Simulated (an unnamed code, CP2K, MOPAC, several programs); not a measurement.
Energy against volume for InSb in the wurtzite structure, at fixed shape and fractional coordinates, computed by several methods (PBE and r2SCAN, where shown, with plane waves in the unnamed code); the cell shown is that of r2SCAN. With free coordinates or axes held, a curve is too stiff, and on another method's shape its minimum isn't the method's own volume. Space group P6_3mc (No. 186), hexagonal; a = 4.625 Å, c = 7.610 Å in the conventional setting, 35.24 Å³ an atom. In is surrounded by 4 Sb at 2.84–2.85 Å; Sb is surrounded by 4 In at 2.84–2.85 Å. Values at 0 K without nuclear motion; spin polarisation is off, and the phase may be a hypothetical one. Energies count from each curve's lowest point; fits are third-order Birch-Murnaghan.

```cif
data_structure
_symmetry_space_group_name_H-M 'P6_3mc'
_symmetry_Int_Tables_number 186
_cell_length_a 4.6247
_cell_length_b 4.6247
_cell_length_c 7.6101
_cell_angle_alpha 90.000
_cell_angle_beta 90.000
_cell_angle_gamma 120.000
_cell_volume 140.96
loop_
_atom_site_label
_atom_site_type_symbol
_atom_site_symmetry_multiplicity
_atom_site_Wyckoff_symbol
_atom_site_fract_x
_atom_site_fract_y
_atom_site_fract_z
_atom_site_occupancy
In1 In 2 b 0.33333 0.66667 0.00049 1
Sb1 Sb 2 b 0.33333 0.66667 0.37451 1
```

Task: r2SCAN, on the shape of its own relaxed cell, gives
```tsv
V (Å³/atom)	E (meV/atom)
33.125	18.94
34.182	4.37
35.239	0.00
36.297	3.86
37.354	14.87
```
What equilibrium volume and bulk modulus follow?

Result: V₀ = 35.24 Å³ an atom and B₀ = 42 GPa.

Task: PM7 (MOPAC), on the shape of the cell shown, as a cluster of 72 atoms at the zone centre, gives

| V (Å³/atom) | E (meV/atom) |
| --- | --- |
| 31.011 | 0.00 |
| 33.125 | 22.14 |
| 35.239 | 107.08 |
| 37.354 | 239.12 |
| 39.468 | 403.09 |

What equilibrium volume and bulk modulus follow?

Result: V₀ = 31.45 Å³ an atom and B₀ = 92 GPa. The lowest point lies at an end of the range, so the fit is barely bracketed.

PBE/DZVP (CP2K), on the shape of the cell shown:
```
V (Å³/atom)  E (meV/atom)
     31.011        150.65
     33.125         55.37
     35.239          9.34
     37.354          0.00
     39.468         17.01
```
V₀ = 36.96 Å³ an atom and B₀ = 37 GPa.

light PBE (260 eV and a coarse mesh), on the shape of the cell shown:
```
V (Å³/atom)  E (meV/atom)
     32.420        134.40
     33.830        110.33
     35.239         56.35
     36.649         37.24
     38.059          0.00
     39.468         39.86
```
The points scatter about the fit by more than 0.3 meV an atom, since at so low a cutoff the number of plane waves jumps with the volume, so no fit is quoted.

PBE, on the shape of its own relaxed cell:

| V (Å³/atom) | E (meV/atom) |
| --- | --- |
| 34.383 | 16.54 |
| 35.481 | 3.79 |
| 36.578 | 0.00 |
| 37.675 | 3.73 |
| 38.773 | 13.76 |

V₀ = 36.55 Å³ an atom and B₀ = 37 GPa.

Wall times, where recorded: PBE single point in the unnamed code (11 runs, 4 atoms), 0.83 to 4.8 s each on 2 threads; r2SCAN single point in the unnamed code (5 runs, 4 atoms), 8.7 to 9.5 s each on 2 threads. They ran on Arm Neoverse V1. The times give a sense of scale, and aren't a controlled comparison. The hosts were shared, so the times are rough. The unnamed code was a development build.
